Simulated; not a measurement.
All numbers below come from DFT PBE, scalar-relativistic, plane waves, PAW. Settings: cutoff 420 eV, Γ-centred meshes spaced at most about 0.3 Å⁻¹, and about 0.25 Å⁻¹ or finer for metals (2π included), Gaussian smearing. No spin polarisation in the final relaxations.

All energies are static (0 K, no zero-point motion).

Two forms of HfGa₂SeS₂ were relaxed alike.

A.

```yaml
crystal:
  lattice:
    - [4.95097, 0.00000, 0.00000]
    - [0.00000, 4.95097, 0.00000]
    - [0.00000, 0.00000, 5.64915]
  atoms:
    - { symbol: Hf, position: [0.00000, 0.00000, 0.00000] }
    - { symbol: Ga, position: [0.00000, 0.00000, 0.50000] }
    - { symbol: Ga, position: [0.50000, 0.50000, 0.00000] }
    - { symbol: Se, position: [0.50000, 0.50000, 0.50000] }
    - { symbol: S, position: [0.00000, 0.50000, 0.50000] }
    - { symbol: S, position: [0.50000, 0.00000, 0.50000] }
```

B.

```yaml
crystal:
  lattice:
    - [5.46877, 0.00000, 0.00000]
    - [0.00000, 5.46877, 0.00000]
    - [0.00000, 0.00000, 4.99100]
  atoms:
    - { symbol: Hf, position: [0.00000, 0.00000, 0.50000] }
    - { symbol: Ga, position: [0.00000, 0.50000, 0.00000] }
    - { symbol: Ga, position: [0.50000, 0.00000, 0.00000] }
    - { symbol: Se, position: [0.00000, 0.00000, 0.00000] }
    - { symbol: S, position: [0.50000, 0.50000, 0.29217] }
    - { symbol: S, position: [0.50000, 0.50000, 0.70783] }
```

Question: Which would you expect to be lower, and how large is the difference?

Answer: B is lower, by 152 meV/atom. A has space group P4/mmm (No. 123), 23.1 Å³/atom and no gap on its mesh; B has space group P4/mmm (No. 123), 24.9 Å³/atom and no gap. The shortest distance is 2.48 Å (Ga–S and Se–S) in A and 2.07 Å (S–S) in B. B holds S–S pairs (shortest 2.07 Å); in A the shortest S–S distance is 3.50 Å. The lower one is the more open, so pressure narrows the difference. Even the lower one lies +0.37 eV/atom against the reference forms of the elements (uncorrected), so neither is stable at this level. In A, Hf is surrounded by 2 Ga at 2.82 Å; Ga on its first site is surrounded by 4 S at 2.48 Å and 2 Hf at 2.82 Å; Se has 4 S at 2.48 Å and 2 Ga at 2.82 Å; S is surrounded by 2 Ga at 2.48 Å and 2 Se at 2.48 Å; 1 more site not described. In B, Hf is surrounded by 2 Se at 2.50 Å; Ga is surrounded by 2 Se at 2.73 Å and 4 S at 3.10 Å; around Se lie 2 Hf at 2.50 Å and 4 Ga at 2.73 Å; S has 1 S at 2.07 Å, 1 S at 2.92 Å and 4 Ga at 3.10 Å. Both come from invented guesses. A third cell relaxed alike, in P-6m2, lies 0.60 eV/atom below the lower of the two.

Spin–orbit coupling, which can matter for Hf, is left out. Cells relaxed within their symmetry can be saddle points.

Timing: 3 of the runs behind this (PBE cell relaxation; inputs of 6 atoms) took 47 to 91 s of wall time each, on one thread of AMD EPYC 9R45 (Zen 5). Launch command: `dft run input.yaml --threads 1 --pin off --max-ram 2560MiB --backend cpu --events-out ev --progress --plain --runs-dir out`. The hosts were shared, so the times are rough. The program was a development build.
